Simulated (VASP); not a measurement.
# Ce: Hubbard U by linear response

Ce, Fm-3m (no. 225), 27 atoms in the cell. PBEsol, linear-response Hubbard U; PAW potentials Ce (PBE set).

Shifted element: Ce; Shifted shell (l): 3; Cell repeated: 3 × 3 × 3; Shifts (eV): -0.2, -0.1, 0.1, 0.2.

## Input

INCAR.step1:
```
SYSTEM = Ce
  ALGO = Normal
  AMIX = 0.2
  AMIX_MAG = 0.8
  BMIX = 1E-4
  BMIX_MAG = 1E-4
  EDIFF = 1E-7
  ENCUT = 450
  GGA = PS
  ISMEAR = 1
  ISPIN = 2
  LASPH = .True.
  LCHARG = .True.
  LMAXMIX = 6
  LORBIT = 11
  LREAL = .False.
  LWAVE = .True.
  MAGMOM = 0 0 0 0 0 0 0 0 0 0 0 0 0 0 0 0 0 0 0 0 0 0 0 0 0 0 0
  NELM = 200
  PREC = Accurate
  SIGMA = 0.1
```

INCAR.step2, as INCAR.step1 but for:
```
- LCHARG = .True.
- LWAVE = .True.
+ ICHARG = 11
+ ISTART = 1
+ LCHARG = .False.
+ LDAU = .True.
+ LDAUJ = -0.2 0
+ LDAUL = 3 -1
+ LDAUPRINT = 1
+ LDAUTYPE = 3
+ LDAUU = -0.2 0
+ LWAVE = .False.
```

INCAR.step3, as INCAR.step2 but for:
```
- ICHARG = 11
+ ICHARG = 1
```

INCAR.step4, as INCAR.step3 but for:
```
- ICHARG = 1
- LDAUJ = -0.2 0
- LDAUU = -0.2 0
+ ICHARG = 11
+ LDAUJ = -0.1 0
+ LDAUU = -0.1 0
```

INCAR.step5, as INCAR.step4 but for:
```
- ICHARG = 11
+ ICHARG = 1
```

INCAR.step6, as INCAR.step5 but for:
```
- ICHARG = 1
- LDAUJ = -0.1 0
- LDAUU = -0.1 0
+ ICHARG = 11
+ LDAUJ = 0.1 0
+ LDAUU = 0.1 0
```

INCAR.step7, as INCAR.step6 but for:
```
- ICHARG = 11
+ ICHARG = 1
```

INCAR.step8, as INCAR.step7 but for:
```
- ICHARG = 1
- LDAUJ = 0.1 0
- LDAUU = 0.1 0
+ ICHARG = 11
+ LDAUJ = 0.2 0
+ LDAUU = 0.2 0
```

INCAR.step9, as INCAR.step8 but for:
```
- ICHARG = 11
+ ICHARG = 1
```

KPOINTS:
```
k-points
0
Gamma
  3 3 3
```

POSCAR:
```
Ce
1.0
    0.0000000000      7.7418000000      7.7418000000
    7.7418000000      0.0000000000      7.7418000000
    7.7418000000      7.7418000000      0.0000000000
Ce Ce
1 26
Direct
    0.0000000000      0.0000000000      0.0000000000
    0.0000000000      0.0000000000      0.3333333333
    0.0000000000      0.0000000000      0.6666666667
    0.0000000000      0.3333333333      0.0000000000
    0.0000000000      0.3333333333      0.3333333333
    0.0000000000      0.3333333333      0.6666666667
    0.0000000000      0.6666666667      0.0000000000
    0.0000000000      0.6666666667      0.3333333333
    0.0000000000      0.6666666667      0.6666666667
    0.3333333333      0.0000000000      0.0000000000
    0.3333333333      0.0000000000      0.3333333333
    0.3333333333      0.0000000000      0.6666666667
    0.3333333333      0.3333333333      0.0000000000
    0.3333333333      0.3333333333      0.3333333333
    0.3333333333      0.3333333333      0.6666666667
    0.3333333333      0.6666666667      0.0000000000
    0.3333333333      0.6666666667      0.3333333333
    0.3333333333      0.6666666667      0.6666666667
    0.6666666667      0.0000000000      0.0000000000
    0.6666666667      0.0000000000      0.3333333333
    0.6666666667      0.0000000000      0.6666666667
    0.6666666667      0.3333333333      0.0000000000
    0.6666666667      0.3333333333      0.3333333333
    0.6666666667      0.3333333333      0.6666666667
    0.6666666667      0.6666666667      0.0000000000
    0.6666666667      0.6666666667      0.3333333333
    0.6666666667      0.6666666667      0.6666666667
```

Commands (each step's output is kept before the next begins):
```
cat potpaw_PBE.64/Ce/POTCAR potpaw_PBE.64/Ce/POTCAR > POTCAR
cp INCAR.step1 INCAR
mpirun -np 8 vasp_std > vasp.out
cp CHGCAR CHGCAR.0
cp WAVECAR WAVECAR.0
cp INCAR.step2 INCAR
mpirun -np 8 vasp_std > vasp.out
cp CHGCAR.0 CHGCAR
cp WAVECAR.0 WAVECAR
cp INCAR.step3 INCAR
mpirun -np 8 vasp_std > vasp.out
cp CHGCAR.0 CHGCAR
cp WAVECAR.0 WAVECAR
cp INCAR.step4 INCAR
mpirun -np 8 vasp_std > vasp.out
cp CHGCAR.0 CHGCAR
cp WAVECAR.0 WAVECAR
cp INCAR.step5 INCAR
mpirun -np 8 vasp_std > vasp.out
cp CHGCAR.0 CHGCAR
cp WAVECAR.0 WAVECAR
cp INCAR.step6 INCAR
mpirun -np 8 vasp_std > vasp.out
cp CHGCAR.0 CHGCAR
cp WAVECAR.0 WAVECAR
cp INCAR.step7 INCAR
mpirun -np 8 vasp_std > vasp.out
cp CHGCAR.0 CHGCAR
cp WAVECAR.0 WAVECAR
cp INCAR.step8 INCAR
mpirun -np 8 vasp_std > vasp.out
cp CHGCAR.0 CHGCAR
cp WAVECAR.0 WAVECAR
cp INCAR.step9 INCAR
mpirun -np 8 vasp_std > vasp.out
```

## Result

- U (eV): 5.7
- Bare response (electrons/eV): 2.856
- Relaxed response (electrons/eV): 0.164

Electrons in the shifted shell, density kept fixed:

| Shift (eV) | Electrons |
|---|---|
| -0.20 | 0.607 |
| -0.10 | 0.762 |
| 0.00 | 0.979 |
| 0.10 | 1.298 |
| 0.20 | 1.767 |

Electrons in the shifted shell, density relaxed:

| Shift (eV) | Electrons |
|---|---|
| -0.20 | 0.947 |
| -0.10 | 0.963 |
| 0.00 | 0.979 |
| 0.10 | 0.995 |
| 0.20 | 1.013 |

Limits: The response at fixed density isn't linear: 1.86 electrons/eV below zero shift and 3.94 above; images of the shifted atom lie 10.9 Å apart, and larger cells weren't run; one step of the last printed digit moves U by about 0.1 eV.

VASP 6.6.1 took 7812 s on 8 cores (AMD EPYC 9R45 (Zen 5)), a shared host.
